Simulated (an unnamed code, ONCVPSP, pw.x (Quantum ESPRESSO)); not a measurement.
Equation-of-state test of one ONCV potential (manganese (Mn))

```json
{
  "Element": "manganese",
  "Generator": "ONCVPSP 4.0.1.1 (patched build)",
  "Type": "optimised norm-conserving Vanderbilt (ONCV)",
  "Functional": "PBEsol",
  "Relativity": "scalar-relativistic",
  "Frozen core": "[Ne]",
  "Valence charge": "15",
  "Reference configuration": "3s2 3p6 3d5 4s2",
  "Partial waves": "3s+4s: rc 1.35 bohr, ncon 4, nbas 8, qcut 7.9 1/bohr, 2 projectors; 3p: rc 1.30 bohr, ncon 3, nbas 7, qcut 11.8 1/bohr, 1 projector; 3d: rc 1.85 bohr, ncon 4, nbas 9, qcut 7 1/bohr, 1 projector",
  "Local potential": "polynomial inside 1.20 bohr (lpopt 3, dvloc0 2 Ha)",
  "Core correction": "Teter function, fcfact 3.75, rcfact 1.75"
}
```

Atomic tests: cutoffs needed: 30 Ha and 62 Ha (the cutoffs (Ha) at which the residual kinetic energy of the hardest occupied pseudo-wave falls to 1 and 0.1 mHa per electron); ghost test: no bound ghost flagged; no localised positive-energy state flagged; largest excitation error: -759 meV (all-electron minus pseudo) for 3s1 3p6 3d5 4s2, out of 4 test configurations.

Crystal test: bcc Mn in pw.x 7.5, no spin, 17³ k-points, Fermi–Dirac smearing 0.01 Ry, cutoffs 145/580 Ry. The reference is all-electron LAPW (unnamed code) with the same functional, mesh and smearing; V0 and B0 come from Birch–Murnaghan fits to the pressures at five volumes. Errors are pseudo minus all-electron; Δ is the rms difference of the E(V) curves that follow from these fits, minima aligned, over ±6 % about the mean V0. Mesh and smearing are coarse, so the numbers serve the comparison and aren't converged zero-temperature values; the lattice is a test structure that the element need not adopt. Spin polarisation and strong correlation are left out, which matters for this element.

| V (Å³/atom) | P all-electron (GPa) | P pseudo (GPa) |
| --- | --- | --- |
| 9.888 | 18.00 | 24.30 |
| 10.148 | 8.65 | 14.43 |
| 10.408 | 0.50 | 5.80 |
| 10.668 | -6.62 | -1.75 |
| 10.928 | -12.82 | -8.36 |

All-electron: a0 = 2.752 Å (V0 = 10.43 Å³/atom), B0 = 302.1 GPa.

Pseudopotential: mean pressure error (GPa): +5.34; a0 (Å): 2.768; a0 error (%): +0.57; B0 error (%): -1.7; Δ (meV/atom): 11.8. This is a poor potential for the solid.

At the middle volume, how do free energy and pressure move when the wave cutoff is lowered (ecutrho kept at four times it)?

| cutoff (Ry) | shift of F (meV/atom) | shift of P (GPa) |
| --- | --- | --- |
| 65 | +92.1 | -10.12 |
| 87 | +11.5 | -0.64 |
| 116 | +5.5 | -0.36 |

Input at the middle volume:

```
&control
  calculation='scf', prefix='x', pseudo_dir='./', outdir='./tmp', tstress=.true., disk_io='low'
/
&system
  ibrav=0, nat=1, ntyp=1, ecutwfc=145, ecutrho=580, nbnd=15,
  occupations='smearing', smearing='fd', degauss=0.01
/
&electrons
  conv_thr=1e-09, mixing_beta=0.4, electron_maxstep=70
/
ATOMIC_SPECIES
Mn 1.0 Mn.UPF
CELL_PARAMETERS angstrom
  -1.37542136 1.37542136 1.37542136
  1.37542136 -1.37542136 1.37542136
  1.37542136 1.37542136 -1.37542136
ATOMIC_POSITIONS crystal
Mn 0.0000 0.0000 0.0000
K_POINTS automatic
17 17 17 0 0 0
```

```bash
pw.x < Mn.scf.in > Mn.scf.out
```

Lines of the output:

```
Message from routine setup:
     using ibrav=0 with symmetry is DISCOURAGED, use correct ibrav instead
     lattice parameter (alat)  =       4.5019  a.u.
     unit-cell volume          =      70.2367 (a.u.)^3
     number of electrons       =        15.00
     number of Kohn-Sham states=           15
     kinetic-energy cutoff     =     145.0000  Ry
     charge density cutoff     =     580.0000  Ry
     scf convergence threshold =      1.0E-09
     Exchange-correlation= PBESOL
     number of k points=   165  Fermi-Dirac smearing, width (Ry)=  0.0100
     iteration #  1     ecut=   145.00 Ry     beta= 0.40
     total energy              =    -211.79489884 Ry
     estimated scf accuracy    <       0.05714422 Ry
     iteration #  2     ecut=   145.00 Ry     beta= 0.40
     total energy              =    -211.80468721 Ry
     estimated scf accuracy    <       0.00188832 Ry
     iteration #  3     ecut=   145.00 Ry     beta= 0.40
     total energy              =    -211.80461007 Ry
     estimated scf accuracy    <       0.00060198 Ry
     iteration #  4     ecut=   145.00 Ry     beta= 0.40
     total energy              =    -211.80462205 Ry
     estimated scf accuracy    <       0.00000074 Ry
     iteration #  5     ecut=   145.00 Ry     beta= 0.40
     total energy              =    -211.80462203 Ry
     estimated scf accuracy    <       0.00000028 Ry
     iteration #  6     ecut=   145.00 Ry     beta= 0.40
     total energy              =    -211.80462206 Ry
     estimated scf accuracy    <          9.6E-09 Ry
     iteration #  7     ecut=   145.00 Ry     beta= 0.40
     total energy              =    -211.80462206 Ry
     estimated scf accuracy    <          2.6E-09 Ry
     iteration #  8     ecut=   145.00 Ry     beta= 0.40
     the Fermi energy is    21.8824 ev
!    total energy              =    -211.80462206 Ry
     estimated scf accuracy    <          1.6E-11 Ry
     smearing contrib. (-TS)   =      -0.00875812 Ry
     The total energy is F=E-TS. E is the sum of the following terms:
     one-electron contribution =     -62.29903680 Ry
     hartree contribution      =      41.60234425 Ry
     xc contribution           =     -33.58203552 Ry
     ewald contribution        =    -157.51713587 Ry
     convergence has been achieved in   8 iterations
          total   stress  (Ry/bohr**3)                   (kbar)     P=       58.02
```

The run at the middle volume (165 k-points, 8 iterations) took about 1.8 min on one core of a shared host (Neoverse-N1, 64 threads, 124 GiB, load 58).
